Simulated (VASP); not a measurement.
## CdTe in VASP 6.6.1, single-point calculation

INCAR

```
LREAL = .FALSE.
SIGMA = 0.01
METAGGA = RSCAN
ENCUT = 520
ALGO = Normal
NELM = 120
LCHARG = .FALSE.
IBRION = -1
PREC = Accurate
NBANDS = 16
NSW = 0
ISMEAR = 0
EDIFF = 1E-7
LASPH = .TRUE.
ISIF = 2
LWAVE = .FALSE.
```

KPOINTS

```
KPOINTS created by Atomic Simulation Environment
0
Gamma
6 6 6
0 0 0
```

POSCAR

```
Cd Te
 1.0000000000000000
    -0.0790469183000000    3.2799551172000001    3.2799551172000001
     3.2799551172000001   -0.0790469183000000    3.2799551172000001
     3.2009081989000001    3.2009081989000001    0.0000000000000000
 Cd  Te
   1   1
Cartesian
  0.0000000000000000 -0.0000000000000000 -0.0311268585217156
  1.6004540994499998  1.6004540994499998  1.6711044171217155
```

The recommended PBE PAW datasets give the neutral cell 18 valence electrons.

Command

```
mpirun -np 1 vasp_std
```

OSZICAR

```
N       E                     dE             d eps       ncg     rms          rms(c)
DAV:   1     0.207070213681E+02    0.20707E+02   -0.82893E+03  1480   0.987E+02
DAV:   2    -0.848599206817E+02   -0.10557E+03   -0.10038E+03  1728   0.240E+02
DAV:   3    -0.885972750804E+02   -0.37374E+01   -0.37322E+01  1768   0.476E+01
DAV:   4    -0.886282716517E+02   -0.30997E-01   -0.30995E-01  2216   0.390E+00
DAV:   5    -0.886284551948E+02   -0.18354E-03   -0.18354E-03  1848   0.221E-01    0.479E+00
DAV:   6    -0.843703735591E+02    0.42581E+01   -0.25751E+00  1520   0.197E+01    0.648E+00
DAV:   7    -0.843400821386E+02    0.30291E-01   -0.10119E-01  1856   0.330E+00    0.430E+00
DAV:   8    -0.843492043377E+02   -0.91222E-02   -0.77797E-02  1728   0.285E+00    0.904E-01
DAV:   9    -0.843532003224E+02   -0.39960E-02   -0.75325E-03  1992   0.666E-01    0.294E-01
DAV:  10    -0.843531176018E+02    0.82721E-04   -0.22273E-03  1720   0.520E-01    0.733E-02
DAV:  11    -0.843531108628E+02    0.67391E-05   -0.14094E-04  1960   0.165E-01    0.475E-02
DAV:  12    -0.843531225121E+02   -0.11649E-04   -0.38448E-05  1784   0.706E-02    0.167E-02
DAV:  13    -0.843531209665E+02    0.15456E-05   -0.63437E-06  1840   0.302E-02    0.726E-03
DAV:  14    -0.843531210220E+02   -0.55531E-07   -0.18277E-07  1752   0.425E-03
   1 F= -.84353121E+02 E0= -.84353121E+02  d E =-.138800E-11
```

From OUTCAR

```
k-points           NKPTS =     46   k-points in BZ     NKDIM =     46   number of bands    NBANDS=     16

   NELECT =      18.0000    total number of electrons

   dimension x,y,z NGX =    36 NGY =   36 NGZ =   36
   dimension x,y,z NGXF=    72 NGYF=   72 NGZF=   72

  energy-cutoff  :      520.00
  volume of cell :       70.53
      direct lattice vectors                 reciprocal lattice vectors
    -0.079046918  3.279955117  3.279955117    -0.148853735  0.148853735  0.152441110
     3.279955117 -0.079046918  3.279955117     0.148853735 -0.148853735  0.152441110
     3.200908199  3.200908199  0.000000000     0.156205667  0.156205667 -0.152441110

 k-points in reciprocal lattice and weights: KPOINTS created by Atomic Simulation Env
   0.00000000  0.00000000  0.00000000       0.005
   0.16666667  0.00000000  0.00000000       0.019
   0.33333333 -0.00000000  0.00000000       0.019
   0.50000000  0.00000000  0.00000000       0.009
   0.16666667  0.16666667  0.00000000       0.009
   0.33333333  0.16666667  0.00000000       0.019
   0.50000000  0.16666667  0.00000000       0.019
  -0.33333333  0.16666667  0.00000000       0.019
   ...

 E-fermi :   1.9223

 k-point     1 :       0.0000    0.0000    0.0000
  band No.  band energies     occupation
      1      -9.5682      2.00000
      2      -6.7296      2.00000
      3      -6.7277      2.00000
      4      -6.7231      2.00000
      5      -6.4763      2.00000
      6      -6.4748      2.00000
      7       1.6315      2.00000
      8       1.7319      2.00000
      9       1.8813      2.00000
     10       2.8398      0.00000
     11       6.5800      0.00000
     12       6.8141      0.00000
     13       7.0130      0.00000
     14       9.6053      0.00000
     15      11.4956      0.00000
     16      11.5291      0.00000

 k-point     2 :       0.1667    0.0000    0.0000
  band No.  band energies     occupation
      1      -9.4766      2.00000
      2      -6.7115      2.00000
      3      -6.7071      2.00000
      4      -6.6443      2.00000
      5      -6.4778      2.00000
      6      -6.4748      2.00000
      7       0.0139      2.00000
      8       1.5044      2.00000
      9       1.6767      2.00000
     10       3.9524      0.00000
     11       6.7500      0.00000
     12       7.1002      0.00000
     13       7.3010      0.00000
     14      10.5218      0.00000
     15      10.6794      0.00000
     16      10.7994      0.00000

 k-point     3 :       0.3333   -0.0000    0.0000
  band No.  band energies     occupation
      1      -9.2937      2.00000
      2      -6.6794      2.00000
      3      -6.6789      2.00000
      4      -6.4770      2.00000
      5      -6.4701      2.00000
      6      -6.3792      2.00000
      7      -1.7934      2.00000
      8       1.1609      2.00000
      9       1.3249      2.00000
     10       4.1589      0.00000
     11       7.4051      0.00000
     12       7.5132      0.00000
     13       8.2455      0.00000
     14      10.3080      0.00000
     15      10.8901      0.00000
     16      11.3067      0.00000

 ...

  Total        0.0476857      0.0476857      0.0345628      0.4272431      0.0000000      0.0000000
  in kB        1.0832224      1.0832224      0.7851240      9.7051946      0.0000000      0.0000000
  external PRESSURE =       0.9838563 kB  Pullay stress =       0.0000000 kB

 POSITION                                       TOTAL-FORCE (eV/Angst)
 -----------------------------------------------------------------------------------
      3.20091      3.20091      6.52878         0.000000      0.000000      0.000332
      1.60045      1.60045      1.67110         0.000000      0.000000     -0.000332
 -----------------------------------------------------------------------------------
    total drift:                               -0.000003     -0.000003      0.000509

  FREE ENERGIE OF THE ION-ELECTRON SYSTEM (eV)
  ---------------------------------------------------
  free  energy   TOTEN  =       -84.3531210220 eV

  energy  without entropy=      -84.3531210220  energy(sigma->0) =      -84.35312102
```

It converged. Results: gap between bands v and c on the k mesh 0.96 eV; least direct gap on the k mesh 0.96 eV; pressure 0.1 GPa. Band v is the last that the valence electrons fill when counted band by band, and c is the next.

On sound settings r²SCAN gives a gap of 1.01 eV on its mesh and a pressure of 0.1 GPa for the intended cell.

The run took about 76 s on one core of a shared host (Intel Xeon 6975P-C) and held 0.24 GiB at most.
